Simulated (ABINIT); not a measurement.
CaF2: single point with PBE

The system is CaF2.

```xyz
3
Lattice="3.5855 0.0000 0.0000 -1.7928 3.1052 0.0000 0.0000 0.0000 4.3061" Properties=species:S:1:pos:R:3 pbc="T T T"
Ca    0.0000    0.0000    0.0000
F     0.0000    2.0701    3.3442
F     1.7928    1.0350    0.9619
```

The cell was built by a generator and needn't be a form met in nature.

```
Program             : ABINIT 10.8.3 (patched build)
Task                : single point
Functional          : PBE
Potentials or basis : JTH PAW PBE v2.0
Cutoff              : 626 eV
k mesh              : 9 × 9 × 6
Occupations         : fermi-dirac, width 0.05 eV
Spin                : no spin polarisation
Fine-grid cutoff    : 1224.51 eV
```

```
Pressure                                              : 1.3 GPa
Largest force                                         : 0.009 eV/Å
Band gap on the k mesh                                : 6.58 eV, direct
Valence electrons inside the program's atomic spheres : Ca 7.42; F 5.68
```

Forces on the atoms (eV/Å):
```
Ca   0.000  0.000  0.000
F    0.000  0.000  0.009
F    0.000  0.000 -0.009
```

Stress tensor (GPa, compression positive):
```
1.21 0.00 0.00
0.00 1.21 0.00
0.00 0.00 1.37
```

Levels at points of the mesh, in eV from the valence-band top:
```
           k point  band 8  band 9  band 10  band 11  band 12  band 13  band 14  band 15  band 16
(0.00, 0.00, 0.00)   -1.60   -1.60    -0.36    -0.36     0.00     6.58     9.30     9.30     9.54
(0.00, 0.00, 0.50)   -1.50   -1.16    -0.86    -0.48    -0.48     9.09     9.09     9.09     9.83
```

Run time: 2 min on 1 thread of Arm Neoverse V1, with other jobs on the host, peak memory 0.22 GiB.

Caveat: an odd mesh through Γ misses points on the zone boundary, where band edges often lie. A hybrid or GW would open this gap; PBE tends to underestimate it.
